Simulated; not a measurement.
Single point with r2SCAN, no spin polarisation. Cutoff 500 eV, PAW datasets, 5×5×3 Γ-centred k mesh, fermi-dirac filling (width 0.1 eV).

Computed maps in the lattice plane spanned by a (left to right, 6.48 Å, 20 points from zero) and b (bottom to top, 7.02 Å, 21 points from zero), 63° apart, at height 0.422 along c. The fields are smooth PAW ones with compensation charges, not the true ones near nuclei.

Valence density. Digits on a logarithmic scale: 0 up to 0.03 e/Å³, each further digit a factor of 1.6, 9 from 1.3 e/Å³ up:
```
43234445431000245665
75456666653100246888
97668998764200257999
99779999975310147996
69879999985310035895
99878999996420014689
99866899997420001468
67654579996420000135
34443346765421000012
11221234566542000000
00000024677764200000
00000024678876420000
00000013578987531000
00000002468998642000
11000000256888653101
11100000034666643101
11100000002345442100
01110000000123321100
00000000000001111000
00011110000000012110
21112233210000123433
```

ELF. Ten even steps from '0' (0.00) to '9' (0.95):
```
52111258996000368887
86112225999300478999
88313443489700379988
68614565336710168973
38823698532420048983
78852589742220016898
99871256642210003789
88862124432110000478
77752001111100000025
23320001234331000000
00000014778775200000
00000026888887510000
00000015888888730000
11000004788888851001
23200001578888751001
23320000146787641001
23320000013455421000
01210000000122110000
00000000000000000000
00000012100000000000
10001257860000124553
```

Q: The cell is CdHCl2. Which atoms lie within 0.2 Å of this plane, and where (fractions of a and b)?

A: Cd at (0.33, 0.74), Cl at (0.96, 0.78). The whole cell:
```
CELL_PARAMETERS angstrom
6.47884 0.00000 0.00000
3.23942 -6.23184 0.00000
0.63444 0.00000 -10.31980
ATOMIC_POSITIONS crystal
Cd 0.32971 0.73732 0.42199
Cd 0.93297 0.73732 0.07801
Cd 0.67029 0.26268 0.57801
Cd 0.06703 0.26268 0.92199
Cl 0.96452 0.77844 0.41871
Cl 0.25704 0.77844 0.08129
Cl 0.03548 0.22156 0.58129
Cl 0.74296 0.22156 0.91871
Cl 0.43754 0.63738 0.64300
Cl 0.92508 0.63738 0.85700
Cl 0.56246 0.36262 0.35700
Cl 0.07492 0.36262 0.14300
H 0.41800 0.88000 0.36700
H 0.70200 0.88000 0.13300
H 0.58200 0.12000 0.63300
H 0.29800 0.12000 0.86700
```

Origin: a known structure type with other elements, at an estimated volume, so it need not be a known compound. Caveats: many states at the Fermi level without spin polarisation, so a magnetic state may lie lower; atoms or cell far from equilibrium.

Run time: the run behind this (16 atoms in its input) took 2.9 min of wall time on one thread (processor not recorded). The program was a development build.
